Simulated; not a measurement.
This InSbO2 structure is the end of a relaxation. The cell was found from a structure generator's guess, not taken from experiment.

These are results of DFT PBE, scalar-relativistic, plane waves, PAW, not measurements. Cutoff 420 eV, Γ-centred mesh, Gaussian smearing, no spin polarisation.

```
In Sb O
1.0
     5.31116    0.00000    0.00000
    -0.99397    5.88357    0.00000
    -2.45743   -1.31583    5.70302
In Sb O
2 2 4
Cartesian
  3.4691 -0.4650 3.4502
  1.7794 1.6950 2.4717
  -0.2089 3.1852 4.8516
  4.0086 1.5600 0.6546
  0.0225 -0.9834 4.2951
  2.9432 5.4127 0.8439
  -0.3103 1.5702 2.3972
  1.5435 3.3544 3.8478
```

The zero of energy is the elements' standard structures at the same level (O₂ as a molecule); no fitted shifts are applied.

(1) What space group does it have?

(2) What is its formation energy per atom?

(3) Is it a metal?

Answers

(1) P1 (No. 1). Conventional cell: a = 5.311 Å, b = 5.967 Å, c = 6.348 Å, α = 98.0°, β = 112.8°, γ = 99.6°. In on its first site is surrounded by 1 O at 2.11 Å and 1 O at 2.30 Å; In on its second site has 2 O at 2.09–2.17 Å and 1 Sb at 2.88 Å; Sb on its first site has 3 O at 1.96–2.05 Å; O on its first site has 1 Sb at 1.96 Å and 1 In at 2.11 Å; 4 more sites not described.

(2) −0.990 eV/atom.

(3) No, the gap on the 6×6×6 mesh is 0.62 eV.

The last run used a 6×6×6 mesh for its 8-atom cell and Gaussian smearing of 0.02 eV. These runs have no spin–orbit coupling, which can matter for Sb. Kohn–Sham gaps at this level usually fall short of measured ones. The missing spin–orbit coupling can work the other way here. This cell was reached by moving the atoms of another relaxed cell at random and relaxing again, last within the group found; it had no such test of its own. Another cell of InSbO2 relaxed alike, in R-3m, lies 164 meV/atom lower, so this cell isn't the stable form at this level.

Time and hardware: 5 of the runs behind this (inputs of 4 to 8 atoms; 1 unconverged or failed) lasted 5.5 s to 5.8 min of wall time each (median 2.5 min), on one thread of AMD EPYC 9R45 (Zen 5). Among them: PBE single point (8 atoms), 5.5 s; PBE cell relaxation (3 runs, 4 to 8 atoms), 82 s to 4.2 min each. Launch command: `dft run input.yaml --threads 1 --pin off --max-ram 2560MiB --backend cpu --events-out ev --progress --plain --runs-dir out`. The times give a sense of scale, and aren't a controlled comparison. The hosts were shared with other jobs. The program was a development build.
